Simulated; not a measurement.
A crystal relaxed with r2SCAN in a plane-wave code has space group Pmm2 (No. 25) and a = 2.886 Å, b = 6.262 Å, c = 6.870 Å.

```csv
atom,site,x,y,z
Ti,1a,0.0000,0.0000,0.9289
Xx,2h,0.5000,0.2483,0.5387
O,1c,0.5000,0.0000,0.6682
O,1c,0.5000,0.0000,0.0845
O,2g,0.0000,0.2188,0.4280
O,2g,0.0000,0.2872,0.8501
Xx,1b,0.0000,0.5000,0.9855
O,1d,0.5000,0.5000,0.5946
O,1d,0.5000,0.5000,0.1047
```

With r2SCAN the valence top lies at S–Y (0.30 of the way from S) and the conduction bottom at S–Y (0.36 of the way from S), 3.737 eV higher; the smallest vertical gap, at S–Y (0.36 of the way from S), is 3.739 eV. Least and direct gap differ so little that the kind isn't settled. With PBE the valence top lies at S–Y (0.30 of the way from S) and the conduction bottom at S–Y (0.40 of the way from S), 3.31 eV higher; the smallest vertical gap, at S–Y (0.30 of the way from S), is 3.32 eV. Least and direct gap differ so little that the kind isn't settled. Meshes: r2SCAN 8×4×4, PBE 8×4×4. r2SCAN's ε∞ is 3.9, 3.5 and 2.9 along x, y and z.

**Question.** Which element is Xx?
A. C
B. Sn
C. Ge
D. Si

**Answer.** D. Xx is Si: a 12-atom cell of TiSi3O8 built on tetragonal HfO2 (relaxed group Pmm2) (it has left that coordination). Ti has 6 O at 1.80–2.30 Å and 2 Ti at 2.89 Å; Si has 4 O at 1.62–1.79 Å; O has 2 Si at 1.79 Å and 2 Ti at 2.30 Å; O has 2 Ti at 1.80 Å; O has 2 Si at 1.64 Å; O has 1 Si at 1.63 Å and 1 Ti at 1.88 Å; Si has 4 O at 1.63–1.66 Å; O has 2 Si at 1.62 Å (further sites aren't listed).

No spin polarisation. The prototype was imposed, so other structures may be more stable.

Where an edge lies off the special points, it is a point of the mesh or the k point where a search put PBE's edge or least direct gap, reused for the other functionals, whose own edges may lie a little apart; PBE's own value is read along its path and can be a few hundredths of an eV high.

For a response run the program warns that the ground state's bands aren't all converged, so ε∞ carries an extra error.

Time and hardware: 5 timed runs behind this (inputs of 12 atoms) took 15 s to 3.2 min of wall time each (median 41 s), on one NVIDIA H100 GPU, with 2 threads of AMD EPYC 7R13 (Zen 3). Of these: PBE band structure, 15 s; r2SCAN single point, 18 s; r2SCAN relaxation, 41 s; PBE relaxation, 3.2 min. The times give a sense of scale, and aren't a controlled comparison. The hosts were shared, and the program was a development build.
